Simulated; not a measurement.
Computed with an electronic-structure code, DFT PBE, scalar-relativistic, plane waves, PAW. All cells share a 420 eV cutoff and Γ-centred k meshes spaced at most about 0.3 Å⁻¹ (about 0.25 or finer for metals, 2π included). No spin polarisation.

Each guess is relaxed in cell and atoms at zero pressure, on a coarse mesh first where it starts far from rest and then on a converged one. The steps can't lower the symmetry of the start, but it can rise. Energies are static (0 K, no zero-point motion).

Two unrelaxed guesses for ZnCd₂Se₃:

A.

```cif
data_structure
_symmetry_space_group_name_H-M 'Pmmm'
_symmetry_Int_Tables_number 47
_cell_length_a 4.7531
_cell_length_b 5.9320
_cell_length_c 6.1214
_cell_angle_alpha 90.000
_cell_angle_beta 90.000
_cell_angle_gamma 90.000
_cell_volume 172.59
loop_
_atom_site_label
_atom_site_type_symbol
_atom_site_symmetry_multiplicity
_atom_site_Wyckoff_symbol
_atom_site_fract_x
_atom_site_fract_y
_atom_site_fract_z
_atom_site_occupancy
Zn1 Zn 1 f 0.50000 0.50000 0.00000 1
Cd1 Cd 2 m 0.00000 0.68968 0.00000 1
Se1 Se 1 c 0.00000 0.00000 0.50000 1
Se2 Se 2 t 0.50000 0.50000 0.32951 1
```

B.

```cif
data_structure
_symmetry_space_group_name_H-M 'I-4m2'
_symmetry_Int_Tables_number 119
_cell_length_a 4.1114
_cell_length_b 4.1114
_cell_length_c 17.4431
_cell_angle_alpha 90.000
_cell_angle_beta 90.000
_cell_angle_gamma 90.000
_cell_volume 294.85
loop_
_atom_site_label
_atom_site_type_symbol
_atom_site_symmetry_multiplicity
_atom_site_Wyckoff_symbol
_atom_site_fract_x
_atom_site_fract_y
_atom_site_fract_z
_atom_site_occupancy
Zn1 Zn 2 b 0.50000 0.50000 0.00000 1
Cd1 Cd 4 e 0.50000 0.50000 0.33333 1
Se1 Se 4 f 0.50000 0.00000 0.41667 1
Se2 Se 2 c 0.00000 0.50000 0.25000 1
```

Task: Where do they end, and which end is lower?

Result: B ends lower, by 1.14 eV/atom. A: Pmmm at 28.8 Å³/atom → Pmmm at 31.3 Å³/atom; B: I-4m2 at 24.6 Å³/atom → I-4m2 at 27.6 Å³/atom. Counting Se atoms around Cd and Zn (those within 1.25 times the shortest such distance or 1.15 times the sum of covalent radii, 1.27 where that leaves under three; a plus sign parts nearer from farther groups; the shortest distance is added where it exceeds 1.18 times the sum of covalent radii), the end of A has Zn 2, Cd 4+2 from 3.5 Å and the end of B has Zn 4, Cd 4. End of A. Conventional cell: a = 4.396 Å, b = 5.718 Å, c = 7.462 Å. Zn is surrounded by 2 Se at 2.24 Å and 4 Cd at 2.69 Å; Cd has 1 Cd at 2.63 Å, 2 Zn at 2.69 Å, 1 Cd at 3.09 Å, 4 Se at 3.50 Å and 2 Se at 3.96 Å; Se on a site of symmetry mmm has 8 Se at 3.90 Å, 4 Cd at 3.96 Å and 2 Se at 4.40 Å (long against the sum of covalent radii); 1 more site not described. End of B. Conventional cell: a = 4.254 Å, c = 18.269 Å. Around Zn lie 4 Se at 2.52 Å; Cd has 4 Se at 2.67 Å; Se on a site of symmetry 2mm is surrounded by 2 Zn at 2.52 Å and 2 Cd at 2.67 Å; 1 more site not described.

Ends held by symmetry can be saddle points.
